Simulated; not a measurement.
Method: PBE+U (U_eff = 6 eV on X's open shell), scalar-relativistic; collinear spin; PAW, 420 eV, 8×8×8 k-mesh, Gaussian smearing of 0.05 eV. The datasets are the program's generated set soft_2.

A crystal of composition NaXSe2, relaxed at this level of theory, gives this pattern between 10° and 80°.

Cu Kα1 powder pattern (kinematic, no thermal factors).
| 2θ (°) | relative intensity |
| --- | --- |
| 12.78 | 55 |
| 25.11 | 25 |
| 26.21 | 2 |
| 30.21 | 100 |
| 32.92 | 8 |
| 39.35 | 16 |
| 42.94 | 37 |
| 43.56 | 37 |
| 45.59 | 16 |
| 50.94 | 4 |
| 52.87 | 6 |
| 53.93 | 20 |
| 54.89 | 8 |
| 55.67 | 2 |
| 59.89 | 2 |
| 60.13 | 5 |
| 62.83 | 12 |
| 67.62 | 2 |
| 69.22 | 3 |
| 70.84 | 15 |
| 71.73 | 17 |
| 72.56 | 4 |
| 73.22 | 2 |
| 77.14 | 5 |
| 78.26 | 5 |
| 79.56 | 12 |
| 79.99 | 6 |

**Question.** Which lattice and cell does the pattern come from?

**Answer.** Trigonal, space group R-3m (No. 166), a = 4.152 Å, b = 4.152 Å, c = 20.763 Å, α = 90.00°, β = 90.00°, γ = 120.00°. The line positions fix the lattice at most, not the space group, and lines under 1 % of the strongest aren't listed; this is the group of the computed cell.

The calculation on NaXSe2, where X is one element, gave:

| Item | Value |
| --- | --- |
| Band gap | zero (metallic) |
| Density of states at the Fermi level | about 2 states/(eV·atom) |
| Magnetic state | ferromagnetic (the only order tried) |
| Site spin moments | X 0.62; Se 0.07 μB |
| Spin moment of the cell | 0.81 μB |
| Bader charges | Na 0.84; X 1.67; Se -1.26 e |
| f electrons (orthogonalised atomic orbitals) | X 13.39 |

Sites: Na on 3b, X on 3a, Se on 6c.

**Question.** Which element is X?
A. Hf
B. Er
C. Yb
D. Lu

**Answer.** C. X is Yb, so the compound is NaYbSe2.

The start was a prototype's sites filled with these elements; the Crystallography Open Database holds the compound in this structure.

Open d and f shells can converge to several self-consistent states; this is the one that the run reached. No spin–orbit coupling, a notable omission for heavy elements. Site moments are of spin, integrated over atomic spheres. No antiparallel order was tried. The relaxed cell is 5 % larger in volume than the cell of this structure in the Crystallography Open Database (24.67 Å³/atom, 2003).

Cost: the run behind this (4 atoms in its input, 2 SCF iterations) needed 70 s of wall time on 4 threads of Intel Xeon Platinum 8259CL (Skylake/Cascade Lake), with a peak memory of 1.7 GiB. Launch command: `dft run input.yaml --threads 4 --pin off --max-ram 7168MiB --backend cpu --events-out ev --progress --plain --runs-dir out`. The host was shared, so the time is rough. The program was a development build.
